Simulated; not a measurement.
# YbAs (rocksalt): the equilibrium volume

Aim: the volume at which the pressure of YbAs (rocksalt) vanishes.

Method: DFT PBE, scalar-relativistic, plane waves, PAW.

5 further runs of the same task are left out: 4 that didn't finish, 1 set aside as unsound or not needed.

## (1) The structure to begin with

The structure is cubic, space group Fm-3m (No. 225). Conventional cell: a = 5.717 Å, b = 5.717 Å, c = 5.717 Å, α = 90.00°, β = 90.00°, γ = 90.00°. Yb (site symmetry m-3m) is surrounded by 6 As at 2.86 Å. As (site symmetry m-3m) is surrounded by 6 Yb at 2.86 Å.

Structure file:

```xyz
2
Lattice="0.0000 2.8585 2.8585 2.8585 0.0000 2.8585 2.8585 2.8585 0.0000" Properties=species:S:1:pos:R:3 pbc="T T T"
Yb    2.8585    2.8585    2.8585
As    0.0000    0.0000    0.0000
```

The moments start at Yb 1.00 μB.

## (2) The first run

File input.yaml:

```yaml
crystal:
  lattice:
    - [0.0, 2.8584675553, 2.8584675553]
    - [2.8584675553, 0.0, 2.8584675553]
    - [2.8584675553, 2.8584675553, 0.0]
  atoms:
    - { symbol: Yb, position: [0.5, 0.5, 0.5], spin: 1.0 }
    - { symbol: As, position: [0.0, 0.0, 0.0] }
basis:
  ecutwfc: 420
  ecutrho_ratio: 4
kpoints:
  mp_grid: { grid: [10, 10, 10] }
hamiltonian:
  xc: pbe
scf:
  occupations: { method: gaussian, width: 0.05 }
output:
  forces: true
  stress: true
  eigenvalues: true
  populations: true
magnetization:
  spin_polarized: true
```

Launch:

```
dft run input.yaml --threads 2 --pin off --max-ram 2662MiB --backend cpu --events-out ev --progress --plain --runs-dir out
```

The log of the run, shortened:

```text
Warning: where an SCF of this run starts from atoms to list the orders of its open shells, Yb (site 0, from 0) starts with 0.44 μB on its 4f shell and 0.44 μB on its 5d shell, in the place of the 1.00 μB that the deck gives it: its open shells can hold no more by Hund's first rule. To [...]
Warning: RAYON_NUM_THREADS=2 ignored (pool sized by the plan → 2); use --threads N
Yb: projections on atomic orbitals take those of the free atom [Kr 4d10] 4f14 5s2 5p6 5d0 6s2, of charge +0.00 (hamiltonian.pseudopotentials.projection_atoms); the dataset's partial waves leave at most 1.5e-4 of an orbital's norm unspanned inside its sphere
[...]
Pseudopotentials: kind: paw
Pseudopotential: Yb, paw, valence charge 24, recommended cutoff 420 eV (normal), Yb.paw
Pseudopotential: As, paw, valence charge 15, recommended cutoff 420 eV (normal), As.paw
Functional definition: PBE
[...]
Crystal: 2 atoms, lattice volume = 46.712 Å³
Basis set: ecut = 420 eV, 941 PW (Γ), exchange–correlation on 60×60×60 points (8 copies of the dense FFT grid, shifted against one another)
Bands: 24, of which v1, the nominal top of the filled ones, is band 20 counted from 1 (19 counted from 0)
Symmetry: 48 space group operations
Space group: Fm-3m (ITA 225), of the structure as read, at distance tolerance 3.6e-5 Å
Magnetic group: BNS 225.116 (UNI 1618), of the structure as read, at distance tolerance 3.6e-5 Å
k-points: 47 of 1000
[...]
Starting moments: Σ|m| = 1 μB on 1 of 2 sites
[...]
SCF iter   1: F=—  HF=-18653.488255 eV  |F-HF|=—  |Δ(HF+E_count)|=         —  Δρ=3.66e-2 (↑3.66e-2 ↓1.40e-2)  dr2=1.04e0  dr2_m=1.32e-1  M=0.302 μB ∫|m|=0.302 μB  β_m=0.30  ethr=2.64e-3  ⟨swp⟩=1.0  Hψ=12668  notcnv=0
[...]
spin=Collinear: Kerker preconditioning applied to the charge; magnetization (m = ρ↑ − ρ↓) channel mixes plain (no charge-response kernel on spin).
[...]
SCF iter  16: F=-18653.401089 eV  HF=-18653.401089 eV  |F-HF|=4.73e-10  |Δ(HF+E_count)|=  3.78e-10  Δρ=6.88e-7 (↑6.88e-7 ↓2.13e-7)  dr2=3.53e-10  dr2_m=2.57e-11  M=0.000 μB ∫|m|=0.000 μB  ethr=1.10e-11  ⟨swp⟩=2.1  Hψ=5933  notcnv=0
[...]
WARN: the starting moments were not kept: the SCF closed with an absolute magnetisation of 1.2e-5 μB, where they sum to 1 μB in size (1 site). That is at most 0.1 of that sum. Measured as dr2_m measures the in/out step, that magnetisation stands 2.4e-10 eV from none, at or under the [...]
SCF converged after 16 iterations
Magnetization: 0.0000 μB (19.5000 up, 19.5000 down)
Absolute magnetization: 0.0000 μB (∫|ρ↑−ρ↓|, with the PAW one-centre terms)
Spin contamination: 0.0000 ħ² per cell (⟨S²⟩ above its minimum at these occupations)
Per-site moments (μB) at R_I (Å): [(1.0327726571681339e-5, 1.1791178665612498), (9.96069020098505e-7, 1.1791178665612498)]
Free energy (F): -18653.401089 eV
[...]
E sigma→0 (E₀):  -18653.399136 eV
Entropy (-TS):   -0.003905 eV (-1.952 meV/atom)
Fermi energy:    12.199411 eV
[...]
--- Forces (eV/Å), atoms counted from 1 ---
  atom   1  Yb     0.00000000    -0.00000000    -0.00000000
  atom   2  As    -0.00000000     0.00000000     0.00000000
[...]
--- Stress (GPa, compression-positive) ---
        2.901535       0.000000      -0.000000
       -0.000000       2.901535       0.000000
       -0.000000       0.000000       2.901535
  P = ⅓ Tr σ = 2.9015 GPa (29.015 kbar)
--- Band table (eV; the first three rows and the last of 94) ---
[... band rows left out ...]
[...]
--- Löwdin populations: 2 sites ---
  site symbol       q [e]    m [muB]
     0     Yb     23.9572     0.0000
     1     As     15.0081     0.0000
  spilling = 0.000891 (of n_electrons = 39.000000)
```

It took 5.9 s on 2 threads of Arm Neoverse V2, shared host; peak memory 0.41 GiB.

Result: volume 23.356 Å³/atom, pressure 2.90 GPa, metallic, no moment left.

## (3) Volume 23.808 Å³/atom

File input.yaml:

```yaml
crystal:
  lattice:
    - [0.0, 2.8767809636, 2.8767809636]
    - [2.8767809636, 0.0, 2.8767809636]
    - [2.8767809636, 2.8767809636, 0.0]
  atoms:
    - { symbol: Yb, position: [0.5, 0.5, 0.5], spin: 0.05 }
    - { symbol: As, position: [0.0, 0.0, 0.0] }
basis:
  ecutwfc: 420
  ecutrho_ratio: 4
kpoints:
  mp_grid: { grid: [10, 10, 10] }
hamiltonian:
  xc: pbe
scf:
  occupations: { method: gaussian, width: 0.05 }
output:
  forces: true
  stress: true
  eigenvalues: true
  populations: true
magnetization:
  spin_polarized: true
```

Launch:

```
dft run input.yaml --threads 2 --pin off --max-ram 2662MiB --backend cpu --events-out ev --progress --plain --runs-dir out
```

The log of the run, shortened:

```text
Warning: where an SCF of this run starts from atoms to list the orders of its open shells, Yb (site 0, from 0) starts with 0.44 μB on its 4f shell, in the place of the 0.05 μB that the deck gives it: an open f shell starts with all that it can hold by Hund's first rule. To start from [...]
Warning: RAYON_NUM_THREADS=2 ignored (pool sized by the plan → 2); use --threads N
Yb: projections on atomic orbitals take those of the free atom [Kr 4d10] 4f14 5s2 5p6 5d0 6s2, of charge +0.00 (hamiltonian.pseudopotentials.projection_atoms); the dataset's partial waves leave at most 1.5e-4 of an orbital's norm unspanned inside its sphere
[...]
[... 4 set-up lines as earlier in the session ...]
[...]
Crystal: 2 atoms, lattice volume = 47.616 Å³
Basis set: ecut = 420 eV, 941 PW (Γ), exchange–correlation on 60×60×60 points (8 copies of the dense FFT grid, shifted against one another)
Bands: 24, of which v1, the nominal top of the filled ones, is band 20 counted from 1 (19 counted from 0)
[...]
WARN: the starting moments were not kept: the SCF closed with an absolute magnetisation of 3.7e-6 μB, where they sum to 0.05 μB in size (1 site). That is at most 0.1 of that sum. Measured as dr2_m measures the in/out step, that magnetisation stands 1.9e-11 eV from none, at or under the [...]
SCF converged after 14 iterations
Magnetization: 0.0000 μB (19.5000 up, 19.5000 down)
Absolute magnetization: 0.0000 μB (∫|ρ↑−ρ↓|, with the PAW one-centre terms)
Spin contamination: 0.0000 ħ² per cell (⟨S²⟩ above its minimum at these occupations)
Per-site moments (μB) at R_I (Å): [(2.8255367053121917e-6, 1.186672147485), (6.002887733946118e-7, 1.186672147485)]
Free energy (F): -18653.413797 eV
[...]
E sigma→0 (E₀):  -18653.411738 eV
Entropy (-TS):   -0.004116 eV (-2.058 meV/atom)
Fermi energy:    11.898817 eV
[...]
--- Forces (eV/Å), atoms counted from 1 ---
  atom   1  Yb     0.00000000    -0.00000000     0.00000000
  atom   2  As    -0.00000000     0.00000000    -0.00000000
[...]
--- Stress (GPa, compression-positive) ---
        1.624426      -0.000000      -0.000000
       -0.000000       1.624426      -0.000000
        0.000000       0.000000       1.624426
  P = ⅓ Tr σ = 1.6244 GPa (16.244 kbar)
--- Band table (eV; the first three rows and the last of 94) ---
[... band rows left out ...]
[...]
--- Löwdin populations: 2 sites ---
  site symbol       q [e]    m [muB]
     0     Yb     23.9346     0.0000
     1     As     15.0299     0.0000
  spilling = 0.000909 (of n_electrons = 39.000000)
```

Run time: 5.8 s. Hardware: 2 threads of Arm Neoverse V2, shared host; peak memory 0.41 GiB.

Read off: volume 23.808 Å³/atom, pressure 1.62 GPa, metallic, no moment left.

## (4) Next volume: 24.460 Å³/atom

Edit input.yaml of step 3 so:

```diff
@@ -2,5 +2,5 @@
   lattice:
-    - [0.0, 2.8767809636, 2.8767809636]
-    - [2.8767809636, 0.0, 2.8767809636]
-    - [2.8767809636, 2.8767809636, 0.0]
+    - [0.0, 2.9028176407, 2.9028176407]
+    - [2.9028176407, 0.0, 2.9028176407]
+    - [2.9028176407, 2.9028176407, 0.0]
   atoms:
```

Launch:

```
dft run input.yaml --threads 2 --pin off --max-ram 2662MiB --backend cpu --events-out ev --progress --plain --runs-dir out
```

The log of the run, shortened:

```text
Warning: where an SCF of this run starts from atoms to list the orders of its open shells, Yb (site 0, from 0) starts with 0.44 μB on its 4f shell, in the place of the 0.05 μB that the deck gives it: an open f shell starts with all that it can hold by Hund's first rule. To start from [...]
Warning: RAYON_NUM_THREADS=2 ignored (pool sized by the plan → 2); use --threads N
Yb: projections on atomic orbitals take those of the free atom [Kr 4d10] 4f14 5s2 5p6 5d0 6s2, of charge +0.00 (hamiltonian.pseudopotentials.projection_atoms); the dataset's partial waves leave at most 1.5e-4 of an orbital's norm unspanned inside its sphere
[...]
[... 4 set-up lines as earlier in the session ...]
[...]
Crystal: 2 atoms, lattice volume = 48.920 Å³
Basis set: ecut = 420 eV, 941 PW (Γ), exchange–correlation on 60×60×60 points (8 copies of the dense FFT grid, shifted against one another)
Bands: 24, of which v1, the nominal top of the filled ones, is band 20 counted from 1 (19 counted from 0)
[...]
WARN: the starting moments were not kept: the SCF closed with an absolute magnetisation of 5.2e-7 μB, where they sum to 0.05 μB in size (1 site). That is at most 0.1 of that sum. Measured as dr2_m measures the in/out step, that magnetisation stands 4.1e-14 eV from none, at or under the [...]
SCF converged after 13 iterations
Magnetization: -0.0000 μB (19.5000 up, 19.5000 down)
Absolute magnetization: 0.0000 μB (∫|ρ↑−ρ↓|, with the PAW one-centre terms)
Spin contamination: 0.0000 ħ² per cell (⟨S²⟩ above its minimum at these occupations)
Per-site moments (μB) at R_I (Å): [(5.505483506810856e-8, 1.19741227678875), (-2.494718532358731e-7, 1.19741227678875)]
Free energy (F): -18653.420190 eV
[...]
E sigma→0 (E₀):  -18653.418008 eV
Entropy (-TS):   -0.004364 eV (-2.182 meV/atom)
Fermi energy:    11.483448 eV
[...]
--- Forces (eV/Å), atoms counted from 1 ---
  atom   1  Yb     0.00000000    -0.00000000    -0.00000000
  atom   2  As    -0.00000000     0.00000000     0.00000000
[...]
--- Stress (GPa, compression-positive) ---
       -0.017808       0.000000       0.000000
        0.000000      -0.017808       0.000000
       -0.000000       0.000000      -0.017808
  P = ⅓ Tr σ = -0.0178 GPa (-0.178 kbar)
--- Band table (eV; the first three rows and the last of 94) ---
[... band rows left out ...]
[...]
--- Löwdin populations: 2 sites ---
  site symbol       q [e]    m [muB]
     0     Yb     23.9039     0.0000
     1     As     15.0596    -0.0000
  spilling = 0.000937 (of n_electrons = 39.000000)
```

It took 5.5 s on 2 threads of Arm Neoverse V2, shared host; peak memory 0.41 GiB.

In short: volume 24.460 Å³/atom, pressure -0.02 GPa, no gap, no moment left.

## (5) The volume search in one table

| step | level | mesh | relaxed | volume (Å³/atom) | pressure (GPa) |
| --- | --- | --- | --- | --- | --- |
| 2 | PBE | 10×10×10 | nothing | 23.356 | 2.90 |
| 3 | PBE | 10×10×10 | nothing | 23.808 | 1.62 |
| 4 | PBE | 10×10×10 | nothing | 24.460 | -0.02 |

The cell before and after:

| cell as typed | before | after | change |
| --- | --- | --- | --- |
| a (Å) | 4.042 | 4.105 | +1.6 % |
| b (Å) | 4.042 | 4.105 | +1.6 % |
| c (Å) | 4.042 | 4.105 | +1.6 % |
| volume (Å³/atom) | 23.356 | 24.460 | +4.7 % |
| shortest distance (Å) | 2.858 | 2.903 | +1.6 % |
| space group | Fm-3m | Fm-3m | same |

## (6) Outcome

| quantity | value |
| --- | --- |
| volume | 24.460 Å³/atom |
| pressure | -0.02 GPa |
| conventional cell | a = 5.806 Å, b = 5.806 Å, c = 5.806 Å, α = 90.00°, β = 90.00°, γ = 90.00° |
| gap on the mesh | none (metal) |

**Reading.** Over the 3 runs shown the cell moved from 23.36 to 24.46 Å³/atom, a change of +4.7 %, where the pressure is zero within 0.02 GPa. A run loses the moments it was seeded with; other starts can end magnetic. No U acts on the 4f shell, so its levels can lie too near the Fermi level. Spin–orbit coupling is left out, though the cell holds Yb; it splits the 4f levels.
